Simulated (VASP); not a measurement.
Wanted: the native input for a VASP 6.6.1 run.

```
Task                   : single point
Functional             : PBE
Potentials or basis    : VASP PAW PBE potentials, release 64 (Ga_d, N, In_d)
Cutoff                 : 520 eV
k mesh                 : 8 × 8 × 6
Occupations            : fermi-dirac, width 0.02 eV
Spin                   : no spin polarisation
Dipole correction      : no
Further INCAR settings : ALGO = Fast; EDIFF = 1e-06; NBANDS = 26
```

The structure of InGaN2 lies in POSCAR:

```
InGaN2
1.0
    3.3162916601      0.0000000000      0.0000000000
    0.0000000000      3.3400057005      0.0000000000
    0.0000000000      0.0000000000      4.7917794326
Ga N In
1 2 1
Direct
    0.0000000000      0.0000000000      0.0004212728
    0.0000000000      0.5000000000      0.2192727458
    0.5000000000      0.0000000000      0.7795809791
    0.5000000000      0.5000000000      0.5007250023
```

The cell was built by a generator and needn't be a form met in nature.

The cell isn't the ideal one: uniaxial_x strain -0.7%.

The input as run:

INCAR

```
PREC = Accurate
ENCUT = 520
EDIFF = 1E-6
ISMEAR = -1
SIGMA = 0.02
LREAL = F
LASPH = T
NELM = 100
ALGO = Fast
ISIF = 2
LWAVE = F
LCHARG = T
GGA = PE
LELF = T
LVHAR = T
NBANDS = 26
```

KPOINTS

```
Automatic mesh
0
Gamma
  8 8 6
```

Potentials or basis: VASP PAW PBE potentials, release 64 (Ga_d, N, In_d).

Command:

```console
$ cat potpaw_PBE.64/Ga_d/POTCAR potpaw_PBE.64/N/POTCAR potpaw_PBE.64/In_d/POTCAR > POTCAR
$ mpirun -np 1 vasp_std > vasp.out
```

Results of the run:

The pressure is 6.3 GPa, the largest force is 0.016 eV/Å and the band gap on the k mesh is 0.32 eV, direct.

Caveat: spin-orbit coupling is left out, which moves the levels of the heavy elements.

Run time: 88 s on 1 thread of Intel(R) Xeon(R) 6975P-C (Granite Rapids), with other jobs on the host, peak memory 0.27 GiB.
